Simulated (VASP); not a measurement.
# Cu2S in VASP: how settings move the PBE relaxation, part 2 of 2

The system is antifluorite Cu2S, a generated structure that needn't be the ground state.

VASP 6.6.1, plane waves, PAW; reference level PBE. The steps go on from the part before.

### 4 Altered input 2

The input, INCAR:

```
ENCUT = 600.000000
SIGMA = 0.020000
EDIFF = 1.00e-07
EDIFFG = -5.00e-03
PREC = Accurate
IBRION = 2
ISIF = 3
ISMEAR = -1
NBANDS = 21
NELM = 120
NSW = 40
LASPH = .TRUE.
LCHARG = .FALSE.
LWAVE = .FALSE.
LREAL = .FALSE.
METAGGA = TPSS
```

The input, KPOINTS:

```
KPOINTS created by Atomic Simulation Environment
0
Gamma
8 8 8
0 0 0
```

The input, POSCAR:

```
S  Cu
 1.0000000000000000
     0.0000000000000000    2.7726115071000001    2.7726115071000001
     2.7726115071000001    0.0000000000000000    2.7726115071000001
     2.7726115071000001    2.7726115071000001    0.0000000000000000
 S   Cu
   1   2
Cartesian
  0.0000000000000000  0.0000000000000000  0.0000000000000000
  1.3863057535500001  1.3863057535500001  1.3863057535500001
  4.1589172606500000  4.1589172606500000  4.1589172606500000
```

Started as:

```console
mpirun -np 1 vasp_std
```

Printed to the terminal (iteration lines stand in OSZICAR):

```text
POSCAR found type information on POSCAR S Cu
 POSCAR found :  2 types and       3 ions
 -----------------------------------------------------------------------------
|                                                                             |
|                                                                             |
|     You enforced a specific xc type in the INCAR file but a different       |
|     I HOPE YOU KNOW WHAT YOU ARE DOING!                                     |
|                                                                             |
 -----------------------------------------------------------------------------

 LDA part: xc-table for (None), standard interpolation
 POSCAR, INCAR and KPOINTS ok, starting setup
 FFT: planning ... GRIDC
 FFT: planning ... GRID_SOFT
 FFT: planning ... GRID
 WAVECAR not read
 entering main loop
 curvature:   0.00 expect dE= 0.000E+00 dE for cont linesearch  0.000E+00
 search vector abs. value=  0.167E-02
 bond charge predicted
 trial-energy change:   -0.000255  1 .order   -0.000423   -0.001669    0.000824
 bond charge predicted
 curvature:  -0.30 expect dE=-0.241E-05 dE for cont linesearch -0.241E-05
 trial: gam=-0.06405 g(F)=  0.112E-45 g(S)=  0.790E-05 ort = 0.115E-03 (trialstep = 0.914E+00)
 search vector abs. value=  0.375E-07
 reached required accuracy - stopping structural energy minimisation
```

OSZICAR:

```text
N       E                     dE             d eps       ncg     rms          rms(c)
DAV:   1     0.182068182631E+03    0.18207E+03   -0.14611E+04  1226   0.229E+03
DAV:   2    -0.127476331636E+02   -0.19482E+03   -0.18605E+03  1223   0.364E+02
DAV:   3    -0.303263794327E+02   -0.17579E+02   -0.16795E+02  1470   0.135E+02
DAV:   4    -0.309536236840E+02   -0.62724E+00   -0.62424E+00  1527   0.249E+01
DAV:   5    -0.309752603502E+02   -0.21637E-01   -0.21631E-01  1670   0.435E+00    0.148E+01
DAV:   6    -0.335049933806E+02   -0.25297E+01   -0.24812E+01  1830   0.104E+02    0.726E+00
DAV:   7    -0.324994643064E+02    0.10055E+01   -0.47231E+00  1478   0.562E+01    0.199E+00
DAV:   8    -0.324728082936E+02    0.26656E-01   -0.17572E-01  1809   0.446E+00    0.127E+00
DAV:   9    -0.324738632102E+02   -0.10549E-02   -0.33270E-02  1937   0.146E+00    0.642E-01
DAV:  10    -0.324742935455E+02   -0.43034E-03   -0.31980E-03  1487   0.451E-01    0.725E-01
DAV:  11    -0.324717611637E+02    0.25324E-02   -0.13486E-02  1767   0.117E+00    0.272E-01
DAV:  12    -0.324714358226E+02    0.32534E-03   -0.15837E-03  1902   0.544E-01    0.161E-01
DAV:  13    -0.324714889559E+02   -0.53133E-04   -0.36654E-04  1570   0.154E-01    0.114E-01
DAV:  14    -0.324714650790E+02    0.23877E-04   -0.31849E-05  1937   0.104E-01    0.689E-02
DAV:  15    -0.324714651753E+02   -0.96303E-07   -0.75799E-06  1472   0.170E-02    0.520E-02
DAV:  16    -0.324714631888E+02    0.19865E-05   -0.20187E-06  2050   0.290E-02    0.270E-02
DAV:  17    -0.324714632057E+02   -0.16859E-07   -0.46311E-07  1375   0.446E-03
   1 F= -.32471463E+02 E0= -.32471386E+02  d E =-.324715E+02
       N       E                     dE             d eps       ncg     rms          rms(c)
DAV:   1    -0.325081173401E+02   -0.36654E-01   -0.59826E-01  1383   0.168E+01    0.159E+00
DAV:   2    -0.324853283645E+02    0.22789E-01   -0.28904E-01  1388   0.141E+01    0.598E-01
DAV:   3    -0.324729159868E+02    0.12412E-01   -0.56426E-02  1393   0.649E+00    0.287E-01
DAV:   4    -0.324718907408E+02    0.10252E-02   -0.28084E-03  1901   0.799E-01    0.114E-01
DAV:   5    -0.324717530787E+02    0.13766E-03   -0.18882E-04  1974   0.226E-01    0.385E-02
DAV:   6    -0.324717157765E+02    0.37302E-04   -0.75451E-05  1629   0.892E-02    0.148E-02
DAV:   7    -0.324717170278E+02   -0.12513E-05   -0.54342E-06  1737   0.256E-02    0.129E-02
DAV:   8    -0.324717181539E+02   -0.11261E-05   -0.49078E-07  1879   0.119E-02    0.767E-03
DAV:   9    -0.324717179764E+02    0.17749E-06   -0.15531E-07  1306   0.572E-03    0.132E-03
DAV:  10    -0.324717180078E+02   -0.31405E-07   -0.10363E-07   914   0.249E-03
   2 F= -.32471718E+02 E0= -.32471641E+02  d E =-.254802E-03
       N       E                     dE             d eps       ncg     rms          rms(c)
DAV:   1    -0.324787018529E+02   -0.69839E-02   -0.10962E-01  1378   0.711E+00    0.699E-01
DAV:   2    -0.324745088156E+02    0.41930E-02   -0.57282E-02  1383   0.615E+00    0.275E-01
DAV:   3    -0.324720279563E+02    0.24809E-02   -0.11247E-02  1398   0.294E+00    0.118E-01
DAV:   4    -0.324718855662E+02    0.14239E-03   -0.49067E-04  1841   0.277E-01    0.524E-02
DAV:   5    -0.324718748620E+02    0.10704E-04   -0.40013E-05  2114   0.151E-01    0.139E-02
DAV:   6    -0.324718758761E+02   -0.10141E-05   -0.14266E-05  1845   0.458E-02    0.513E-03
DAV:   7    -0.324718751563E+02    0.71985E-06   -0.13863E-06  1861   0.999E-03    0.450E-03
DAV:   8    -0.324718744340E+02    0.72222E-06   -0.64507E-08   861   0.366E-03    0.770E-04
DAV:   9    -0.324718744978E+02   -0.63766E-07   -0.25646E-08   764   0.297E-03
   3 F= -.32471874E+02 E0= -.32471797E+02  d E =-.411292E-03
```

Parts of OUTCAR:

```text
k-points           NKPTS =     29   k-points in BZ     NKDIM =     29   number of bands    NBANDS=     21

   NELECT =      28.0000    total number of electrons

   dimension x,y,z NGX =    32 NGY =   32 NGZ =   32
   dimension x,y,z NGXF=    64 NGYF=   64 NGZF=   64

  energy-cutoff  :      600.00
  volume of cell :       42.85
      direct lattice vectors                 reciprocal lattice vectors
     0.000000000  2.777343417  2.777343417    -0.180028151  0.180028151  0.180028151
     2.777343417 -0.000000000  2.777343417     0.180028151 -0.180028151  0.180028151
     2.777343417  2.777343417 -0.000000000     0.180028151  0.180028151 -0.180028151

 k-points in reciprocal lattice and weights: KPOINTS created by Atomic Simulation Env
   0.00000000  0.00000000  0.00000000       0.002
   0.12500000  0.00000000  0.00000000       0.016
   0.25000000  0.00000000  0.00000000       0.016
   0.37500000  0.00000000  0.00000000       0.016
   0.50000000  0.00000000  0.00000000       0.008
   0.12500000  0.12500000  0.00000000       0.012
   0.25000000  0.12500000  0.00000000       0.047
   0.37500000  0.12500000  0.00000000       0.047
[... 21 more k-points ...]

 E-fermi :   7.3053

 k-point     1 :       0.0000    0.0000    0.0000
  band No.  band energies     occupation
      1      -8.3499      2.00000
      2       1.5429      2.00000
      3       1.5429      2.00000
      4       1.5429      2.00000
      5       3.5310      2.00000
      6       3.5310      2.00000
      7       4.9965      2.00000
      8       4.9965      2.00000
      9       4.9965      2.00000
     10       5.4507      2.00000
     11       5.4507      2.00000
     12       6.3438      2.00000
     13       7.2912      1.33727
     14       7.2912      1.33727
     15       7.2912      1.33725
     16      10.7790      0.00000
     17      10.7790      0.00000
     18      10.7790      0.00000
     19      16.3829      0.00000
     20      17.3127      0.00000
     21      17.3127      0.00000

 k-point     2 :       0.1250    0.0000    0.0000
  band No.  band energies     occupation
      1      -8.2393      2.00000
      2       1.2229      2.00000
      3       1.5762      2.00000
      4       1.5762      2.00000
      5       3.5837      2.00000
      6       3.5837      2.00000
      7       4.9078      2.00000
      8       4.9424      2.00000
      9       4.9424      2.00000
     10       5.3409      2.00000
     11       5.3409      2.00000
     12       6.1527      2.00000
     13       7.1493      1.99918
     14       7.1493      1.99918
     15       7.4896      0.00020
     16      10.6804      0.00000
     17      11.1637      0.00000
     18      11.1637      0.00000
     19      16.1749      0.00000
     20      16.1749      0.00000
     21      16.9116      0.00000

[... the tables of k-points 3 to 29 left out ...]

  Total        0.0127941      0.0127941      0.0127941      0.0000000      0.0000000      0.0000000
  in kB        0.4784114      0.4784114      0.4784114      0.0000000      0.0000000      0.0000000
  external PRESSURE =       0.4784114 kB  Pullay stress =       0.0000000 kB

 POSITION                                       TOTAL-FORCE (eV/Angst)
 -----------------------------------------------------------------------------------
      0.00000      0.00000      0.00000        -0.000000      0.000000     -0.000000
      1.38867      1.38867      1.38867        -0.000000      0.000000     -0.000000
      4.16602      4.16602      4.16602         0.000000     -0.000000      0.000000
 -----------------------------------------------------------------------------------
    total drift:                               -0.000000     -0.000000      0.000000

  FREE ENERGIE OF THE ION-ELECTRON SYSTEM (eV)
  ---------------------------------------------------
  free  energy   TOTEN  =       -32.4718744978 eV

  energy  without entropy=      -32.4717203675  energy(sigma->0) =      -32.47179743
```

CONTCAR

```
S  Cu
   1.00000000000000
     0.0000000000000000    2.7773434168220348    2.7773434168220348
     2.7773434168220348   -0.0000000000000000    2.7773434168220348
     2.7773434168220348    2.7773434168220348   -0.0000000000000000
  S               Cu
     1     2
Direct
     0.0000000000000000    0.0000000000000000    0.0000000000000000
     0.2500000000000000    0.2500000000000000    0.2500000000000000
     0.7500000000000000    0.7500000000000000    0.7500000000000000

  0.00000000E+00  0.00000000E+00  0.00000000E+00
  0.00000000E+00  0.00000000E+00  0.00000000E+00
  0.00000000E+00  0.00000000E+00  0.00000000E+00
```

Run time: 3.1 min. Hardware: 1 MPI rank of Intel Xeon Platinum 8488C, shared host; peak memory 0.2 GiB.

The path of the relaxation:

| step | energy change (meV/atom) | largest force (eV/Å) | pressure (GPa) | volume (Å³/atom) |
| --- | --- | --- | --- | --- |
| 1 | 0.0 | 0.0000 | 0.70 | 14.209 |
| 2 | -0.1 | 0.0000 | -0.34 | 14.337 |
| 3 | -0.1 | 0.0000 | 0.05 | 14.282 |

Changed: METAGGA = TPSS. The run ends normally. Its total energy is on another scale than the reference's; the final volume goes from 14.49 to 14.28 Å³/atom. The functional is now TPSS, on datasets made with PBE.

### 5 Side by side

What follows sums up all 2 parts.

| run | changed | ending | energy change (meV/atom) | volume (Å³/atom) | electronic steps | time | usable |
| --- | --- | --- | --- | --- | --- | --- | --- |
| ref. | – | converged | 0 | 14.493 | 36 | 63 s | yes |
| 1 | ADDGRID = .TRUE., NELM = 54 | converged | 0.0 | 14.493 | 36 | 78 s | yes |
| 2 | METAGGA = TPSS | converged | – | 14.282 | 36 | 3.1 min | yes |

**Reading.** Of 2 altered inputs, 2 gave usable results.
